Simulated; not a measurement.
**Sr3Cd: from a trial structure to a relaxed crystal**

Method: DFT PBE, scalar-relativistic, plane waves, PAW. Cutoff 420 eV, Γ-centred k mesh, Gaussian smearing, no spin polarisation in the final step.

This is the end of a relaxation of cell and atoms.

```
CELL_PARAMETERS angstrom
3.96556 2.28952 7.46190
-3.96556 2.28952 7.46190
0.00000 -4.57904 7.46190
ATOMIC_POSITIONS crystal
Sr 0.06965 0.43035 0.75000
Sr 0.75000 0.06965 0.43035
Sr 0.43035 0.75000 0.06965
Sr 0.93035 0.56965 0.25000
Sr 0.25000 0.93035 0.56965
Sr 0.56965 0.25000 0.93035
Cd 0.50000 0.50000 0.50000
Cd 0.00000 0.00000 0.00000
```

Energies over the elements count from the elements' standard structures at the same level, with no empirical corrections.

What space group does it have?

R-3c (No. 167). Conventional cell: a = 7.931 Å, c = 22.386 Å. Sr has 2 Cd at 3.28 Å; Cd has 6 Sr at 3.28 Å.

How far does it lie from the elements in energy?

-0.06 eV/atom.

Is it a metal?

Yes, bands cross the Fermi level on the 6×6×6 mesh.

The final run used a 6×6×6 mesh on its 8-atom cell and 0.10 eV smearing. For metals, differences of a few meV/atom aren't resolved. The cell came from a trial start, so Sr3Cd may not exist in this structure.

Cost: 3 runs of about 3.3 core-minutes in all, on Intel Xeon 6975P-C (Granite Rapids) (shared hosts).